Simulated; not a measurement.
## Pressure against volume in Zr₄AgSe₃

The cell was found from a structure generator's guess, not taken from experiment.

The calculation used DFT PBE, scalar-relativistic, plane waves, PAW. Cutoff 420 eV, Γ-centred 12×12×2 mesh (8-atom cell), Gaussian smearing of 0.10 eV, no spin polarisation.

```
Zr Ag Se
1.0
     3.48221    0.00000    0.00000
    -1.74111    3.01568    0.00000
     0.00000    0.00000   15.66963
Zr Ag Se
4 1 3
Direct
  0.33333 0.66667 0.14138
  0.33333 0.66667 0.62019
  0.33333 0.66667 0.37981
  0.33333 0.66667 0.85862
  0.00000 0.00000 0.00000
  0.00000 0.00000 0.50000
  0.66667 0.33333 0.25944
  0.66667 0.33333 0.74056
```

The cell was set to several volumes, with shape and atoms relaxed at each where symmetry leaves them free. Pressure is positive in compression, and energies count from the lowest row. No row has a gap on its mesh.

```
row  V (Å³/atom)  P (GPa)  ΔE (meV/atom)
  1       18.101    17.69          121.2
  2       18.718        ?              ?
  3       19.335     7.45           26.8
  4       19.952     3.43            6.3
  5       20.569     0.00            0.0
  6       21.186    -2.91            5.9
  7       21.803    -5.39           22.2
  8       22.626    -8.09           57.2
```

Question: Find B = −V·ΔP/ΔV from rows 4 and 6 and from rows 1 and 3, and from the two its slope B′ and its value B0 at zero pressure.

Answer: Rows 4 and 6 give −(19.952 + 21.186)/2 × (-2.91 − (3.43))/(21.186 − 19.952) = 105.7 GPa at a mean pressure of 0.26 GPa. Rows 1 and 3 give −(18.101 + 19.335)/2 × (7.45 − (17.69))/(19.335 − 18.101) = 155.3 GPa at a mean pressure of 12.57 GPa. So B′ = (155.3 − 105.7)/(12.57 − (0.26)) = 4.03 and B0 = 105.7 − 4.03 × (0.26) = 104.7 GPa. A third-order Birch–Murnaghan fit to all the energies gives B0 = 105.0 GPa and B′ = 4.4.

Question: Estimate the pressure and energy of row 2.

Answer: From row 5, V0 = 20.569 × (1 + (0.00)/104.7) = 20.569 Å³/atom. Murnaghan's form P = (B0/B′)·[(V0/V)^B′ − 1] gives (104.7/4.03) × [(20.569/18.718)^4.03 − 1] = 12.01 GPa; the computed pressure is 12.16 GPa, so the estimate is off by -0.15 GPa. The work of compression from row 3, with the mean of the two pressures, gives ΔE = 26.8 + (12.01 + 7.45)/2 × (19.335 − 18.718)/160.2 × 1000 = 64.3 meV/atom (1 eV/Å³ = 160.2 GPa); the computed value is 64.1 meV/atom.

An odd number of electrons in the primitive cell allows no gap without spin; a larger cell or a magnetic state could open one. All volumes keep the k mesh of the relaxed cell. A later test with randomly moved atoms came back to the same energy, though modes that don't fit the test's cell weren't probed.

Wall time of the runs with 8 atoms in the input, where recorded: PBE fixed-volume relaxation (7 runs), 2.7 to 4.1 min each; PBE cell relaxation (2 runs), 3.8 to 5 min each. They ran on one thread of Intel Xeon at 2.7 GHz. Launch command: `dft run input.yaml --threads 1 --pin off --max-ram 2560MiB --backend cpu --events-out ev --progress --plain --runs-dir out`. Each time covers all that its run computed. The hosts were shared with other jobs. The program was a development build.
